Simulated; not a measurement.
# La₄Cu₃Se₈: reading a single point

```xyz
15
Lattice="6.4430 0.0408 0.2018 0.0453 7.3266 -0.2224 -0.6641 -0.2161 6.9301" Properties=species:S:1:pos:R:3 pbc="T T T"
Se    0.5584    2.9566    1.9884
Se    5.6381    6.5682    1.4927
Se    5.4491    4.2932    5.1709
Se    0.0245    0.7550    5.5823
Se    2.9521    1.7851    6.8513
Se    2.4097    5.6003    3.4233
Se    2.7110    5.2704    0.0680
Se    3.5190    1.3860    3.4560
Cu    0.3677    4.8064    0.1248
Cu    5.2311    2.3732    6.4393
Cu    0.2453    5.8767    3.6637
La    1.8819    0.2905    1.3512
La    4.4081    3.9446    2.2868
La    4.0371    6.8433    5.5509
La    1.4907    3.2009    4.9450
```

The numbers come from plane-wave PAW DFT: r2SCAN, collinear spin, 500 eV, 3×3×3 (shifted by 0, 0.5, 0 steps) k points, fermi-dirac occupations (width 0.0802 eV). Nothing was relaxed.

The state carries no moments; the state need not be the lowest.

- Charges: Bader charges in e: La +1.69 to +1.75, Cu +0.30 to +0.35, Se -1.07 to -0.90. In the mean La gives up most and Se takes most.
- Contacts: Se–Cu at 2.11 Å: least valence density 0.78 e/Å³ and ELF 0.38 there. Cu–Cu at 2.57 Å: least valence density 0.26 e/Å³ and ELF 0.21 there. Se–La at 2.69 Å: least valence density 0.44 e/Å³ and ELF 0.34 there. Both are smooth PAW fields, read partly inside the augmentation spheres.
- Formation energy: -1.34 eV an atom against the elements' usual phases (free molecules for gases, crystals otherwise, with no correction for O₂ or N₂), so it is bound against them; other compounds may still compete. Relaxing would lower it.
- Forces: The largest is on Se4: 3.61 eV/Å, components (2.20, -2.43, -1.51). It makes 172° with the line to a nearest neighbour, Cu10 at 2.11 Å, pointing away from it.
- Electronic structure: It is a metal, with about 7.9 states/eV a cell as the mean within 0.25 eV of the Fermi level, mostly Se p (68 %) and Cu d (17 %).
- Stress: The pressure is 14.0 GPa (compression positive), so with the atoms held at these fractions the cell would first expand; the forces are large, so a full relaxation may end otherwise. The principal stresses 8.2, 12.9, 20.9 GPa differ, so its shape would change too.

Origin: a cell with a point defect, so it need not be a known compound. Caveats: the k mesh is coarse if the cell is a metal; atoms or cell far from equilibrium; f levels without a U or exact exchange are poorly placed.

The run behind this (15 atoms in its input) needed 9.3 min of wall time on 2 threads (processor not recorded). The program was a development build.
